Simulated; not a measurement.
## Gradients around a point defect in PbSe with Mg replacing Pb

Defect: Mg replacing Pb, neutral cell, 54 atoms; a supercell of PbSe (rock salt type, Fm-3m) built from a COD entry, with the ions relaxed around the defect (PBE).

```cif
data_MgPb26Se27
_symmetry_space_group_name_H-M 'Fm-3m'
_symmetry_Int_Tables_number 225
_cell_length_a 18.3639
_cell_length_b 18.3639
_cell_length_c 18.3639
_cell_angle_alpha 90.000
_cell_angle_beta 90.000
_cell_angle_gamma 90.000
loop_
_atom_site_label
_atom_site_type_symbol
_atom_site_symmetry_multiplicity
_atom_site_Wyckoff_symbol
_atom_site_fract_x
_atom_site_fract_y
_atom_site_fract_z
Mg Mg 4 a 0.0000 0.0000 0.0000
Pb2 Pb 48 h 0.1655 0.1655 0.0000
Pb5 Pb 32 f 0.3334 0.1666 0.1666
Pb15 Pb 24 e 0.5000 0.5000 0.3313
Se28 Se 32 f 0.1665 0.1665 0.1665
Se30 Se 24 e 0.5000 0.5000 0.1551
Se32 Se 48 i 0.5000 0.3337 0.3337
Se41 Se 4 b 0.5000 0.5000 0.5000
```

One atom of each set is listed; the run and its k-mesh use a cell of 54 atoms with edges of 12.99, 12.99, 12.99 Å.

All values are calculated (DFT, r2SCAN, plane waves and PAW, scalar-relativistic, 500 eV cutoff, Γ-centred 2×2×2 k-points, Fermi–Dirac smearing 0.01 eV), not measured.

C_Q = eQV_zz/h, which is 24.18 MHz for Q = 1 b and V_zz = 10²¹ V/m²; η = (V_xx − V_yy)/V_zz.

Moments used: Q(25Mg) = 199.4 mb. A dash for C_Q marks nuclei without such a moment.

(1) What gradients do the nuclei at and around the defect feel?

## Answers

(1) The run is not spin-polarised.

```
site  atoms alike  distance (Å)  V_zz (10²¹ V/m²)     η  C_Q (MHz)
  Mg            1          0.00              0.00     –          0
Se30            6          2.85             -3.91  0.00          –
 Pb2           12          4.30              1.13  0.02          –
Se28            8          5.30              0.36  0.00          –
Pb15            6          6.08             10.80  0.00          –
Se32           12          6.85              0.91  0.93          –
 Pb5            8          7.50            -0.040  0.00          –
Se41            1          9.18              0.00     –          –
```

In the pure host every site is cubic and has no gradient, so all of these come from the defect and its images; values under about 0.05 can also be noise of the relaxation.

The impurity has 6 Se at 2.85 Å.

The defect repeats with the cell of 54 atoms, so it feels its images. Se32, Pb5 and Se41 lie about as near to a second image as to the first, so V_zz and η there (zeros too) aren't those beside a lone defect. The relaxation keeps the site symmetry m-3m of the start, so the impurity can't leave its site; a start off the site could end lower. Spin–orbit coupling is left out, which by the program's warning shifts gradients at and beside heavy atoms such as Pb by some per cent, and by up to a factor of two. With a gap of 0.7 eV on this mesh, small gradients can still move by 0.1 × 10²¹ V/m² or more as the k-mesh gets denser. Where η is near 1 the sign of V_zz means little.

Hardware: 4 threads of Intel Xeon Platinum 8488C (Sapphire Rapids) (x86_64; 16 cores open to the job, memory cap 10.0 GiB, no GPU), a shared host with a load of 1.3 a core. Wall time 1.9 min, CPU time 7 min, peak memory 7.7 GiB.
